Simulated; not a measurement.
# LaTe (rocksalt): a single-point run

Aim: a sound single-point run of LaTe (rocksalt). The structure is shown as the input types it.

Method: DFT r2SCAN, scalar-relativistic, plane waves, PAW.

3 further runs of the same task are left out: 2 that didn't finish, 1 set aside as unsound or not needed.

## (1) The system as given

The structure is cubic, space group Fm-3m (No. 225). Conventional cell: a = 6.494 Å, b = 6.494 Å, c = 6.494 Å, α = 90.00°, β = 90.00°, γ = 90.00°. Around La (site symmetry m-3m) lie 6 Te at 3.25 Å. Around Te (site symmetry m-3m) lie 6 La at 3.25 Å.

Coordinates:

```xyz
2
Lattice="0.0000 3.2469 3.2469 3.2469 0.0000 3.2469 3.2469 3.2469 0.0000" Properties=species:S:1:pos:R:3 pbc="T T T"
La    3.2469    3.2469    3.2469
Te    0.0000    0.0000    0.0000
```

## (2) Input and run

Input file input.yaml:

```yaml
crystal:
  lattice:
    - [0.0, 3.2469284068, 3.2469284068]
    - [3.2469284068, 0.0, 3.2469284068]
    - [3.2469284068, 3.2469284068, 0.0]
  atoms:
    - { symbol: La, position: [0.5, 0.5, 0.5] }
    - { symbol: Te, position: [0.0, 0.0, 0.0] }
basis:
  ecutwfc: 500
  ecutrho_ratio: 4
kpoints:
  mp_grid: { grid: [1, 1, 1] }
hamiltonian:
  xc: r2scan
  pseudopotentials: { paw: { folder: soft_1 } }
scf:
  occupations: { method: gaussian, width: 0.05 }
  max_iter: 80
output:
  forces: true
  stress: true
```

The run is started by

```
> dft run input.yaml --threads 2 --pin off --max-ram 3072MiB --backend cpu --events-out ev --progress --plain --runs-dir out
```

**Question.** How will this run end, and is anything wrong with its input?

The run converged and reported no error. It gives a pressure of 21 GPa, which is large; a structure far from rest gives such values too, whatever the setting.

Look at the input: kpoints.mp_grid.grid is [1, 1, 1]. The zone is sampled at a single point, which suits only large cells or molecules.

Run again and compare: set kpoints.mp_grid.grid to [10, 10, 10].

One of the runs behind this, the r2SCAN single point (2 atoms in its input), took 2.6 s of wall time on 2 threads of Intel Xeon 6975P-C (Granite Rapids), with a peak memory of 0.66 GiB. The host was shared, and the program was a development build.
